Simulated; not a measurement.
**Be and Cd on the sites of zinc blende: ordering energies of Be₂CdSe₃**

The calculation used an electronic-structure code, DFT PBE, scalar-relativistic, plane waves, PAW. Settings: cutoff 420 eV, Γ-centred meshes spaced at most about 0.3 Å⁻¹ (2π included), Gaussian smearing. No spin polarisation.

All energies are static (0 K, no zero-point motion). Each row is a relaxed arrangement of Be and Cd on shared sites of the zinc blende type. The column n gives the unlike atoms among the 12 nearest shared sites, averaged over those sites; energies count from the lowest row.

```
row      space group    source  atoms  n (of 12)  V (Å³/atom)  gap on mesh (eV)  ΔE (meV/atom)
  1   P3m1 (No. 156)  invented      6       4.00        21.05              1.44             70
  2  I-4m2 (No. 119)  invented      6       5.33        20.93              1.89              ?
  3    Imm2 (No. 44)  invented      6       6.67        20.72              2.00              0
```

The cell of row 2:

```cif
data_structure
_symmetry_space_group_name_H-M 'I-4m2'
_symmetry_Int_Tables_number 119
_cell_length_a 3.8311
_cell_length_b 3.8311
_cell_length_c 17.1100
_cell_angle_alpha 90.000
_cell_angle_beta 90.000
_cell_angle_gamma 90.000
_cell_volume 251.13
loop_
_atom_site_label
_atom_site_type_symbol
_atom_site_symmetry_multiplicity
_atom_site_Wyckoff_symbol
_atom_site_fract_x
_atom_site_fract_y
_atom_site_fract_z
_atom_site_occupancy
Be1 Be 4 e 0.00000 0.00000 0.32333 1
Cd1 Cd 2 a 0.00000 0.00000 0.00000 1
Se1 Se 2 d 0.50000 0.00000 0.25000 1
Se2 Se 4 f 0.00000 0.50000 0.10576 1
```

**Question.** Take rows 1 and 3 to fix a model with nearest pairs alone, and estimate the missing value.

**Answer.** The slope is (0 − 70)/(6.67 − 4.00) = -26.2 meV/atom for each unlike neighbour. At n = 5.33 that gives 70 + (-26.2) × (5.33 − 4.00) = 35 meV/atom. The computed value is 25 meV/atom, so the model is off by +10. For this one row the model comes near; strain from unlike sizes and farther pairs are left out.

Kohn–Sham gaps at this level usually fall short of measured ones. The lowest form computed is outside the table: Cmc2_1, 16 meV/atom below the lowest row. Only small cells were tried; in real samples the shared sites are often disordered. Some types were kept out of the candidates beforehand, so the set may lack a known form.
